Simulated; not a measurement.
Method: DFT PBE, scalar-relativistic, plane waves, PAW. All cells share a 420 eV cutoff and Γ-centred k meshes spaced about 0.3 Å⁻¹ or finer (0.25 for metals, 2π included). Collinear spin where magnetic atoms keep a moment.

Structures of Ca3CrSe4, relaxed with PBE:

A. (ferromagnetic moments up to 3.8 μB) Space group Pm-3m (No. 221), cubic, a = 5.821 Å. Around Ca lie 6 Se at 2.91 Å; Cr has 6 Se at 2.91 Å; Se on a site of symmetry 4/mmm has 2 Cr at 2.91 Å and 4 Ca at 2.91 Å; around Se on a site of symmetry m-3m lie 6 Ca at 2.91 Å.

B. (ferromagnetic moments up to 3.6 μB) Space group Cmmm (No. 65), orthorhombic, a = 8.209 Å, b = 11.505 Å, c = 4.159 Å. Ca on a site of symmetry mmm has 6 Se at 3.00–3.05 Å; Ca on a site of symmetry 2/m has 6 Se at 2.88–2.93 Å; around Cr lie 6 Se at 2.70–2.84 Å; Se on a site of symmetry m2m is surrounded by 1 Cr at 2.70 Å and 5 Ca at 2.93–3.05 Å; 1 more site not described.

C. (ferromagnetic moments up to 3.6 μB) Space group P-3m1 (No. 164), trigonal, a = 4.052 Å, c = 13.864 Å. Around Ca on a site of symmetry -3m lie 6 Se at 2.96 Å and 2 Ca at 3.63 Å; Ca on a site of symmetry 3m has 6 Se at 2.96–3.00 Å, 1 Cr at 3.30 Å and 1 Ca at 3.63 Å; Cr is surrounded by 6 Se at 2.74 Å and 2 Ca at 3.30 Å; Se on its first site is surrounded by 3 Cr at 2.74 Å and 3 Ca at 3.00 Å; 1 more site not described.

With PBE the energies per atom relative to A are: B +8 meV, C +30 meV.

Question: What do the differences become with r2SCAN (500 eV) at these PBE geometries?

Answer: Two of them come within 10 meV/atom on cells that aren't relaxed at this level, so their order isn't resolved.

| cell | group | coarse PBE screen (meV/atom, to 10) | PBE, fine mesh (meV/atom) | r2SCAN at the PBE cell (meV/atom) | r2SCAN pressure (GPa) | gap PBE (eV) | gap r2SCAN (eV) |
| --- | --- | --- | --- | --- | --- | --- | --- |
| A | Pm-3m | 0 | 0 | 0 | -0.5 | 0.00 | 0.00 |
| B | Cmmm | -10 | 8 | 6 | -0.4 | 0.00 | 0.00 |
| C | P-3m1 | 20 | 30 | 46 | -0.4 | 0.00 | 0.00 |

Energies count from A, gaps are read on the mesh, and pressure is positive in compression.

The k mesh leaves some 4 meV/atom of noise in the energy of each metallic cell. No Hubbard U is applied to the 3d shell of Cr. With atoms moved at random, A came back. B and C had no clear such test and can be saddle points.

Wall-clock times, where recorded: PBE phonon run, 6.4 min on 3 threads; r2SCAN single point (3 runs, 8 atoms), 1.9 to 6.6 min each on one thread; PBE cell relaxation (3 runs, 8 atoms), 2.8 to 17 min each on one thread. They ran on Intel Xeon at 2.7 GHz. Launch command of the longest: `dft run input.yaml --threads 1 --pin off --max-ram 2560MiB --backend cpu --events-out ev --progress --plain --runs-dir out`. This isn't a like-for-like benchmark. The hosts were shared, so the times are rough. The program was a development build.
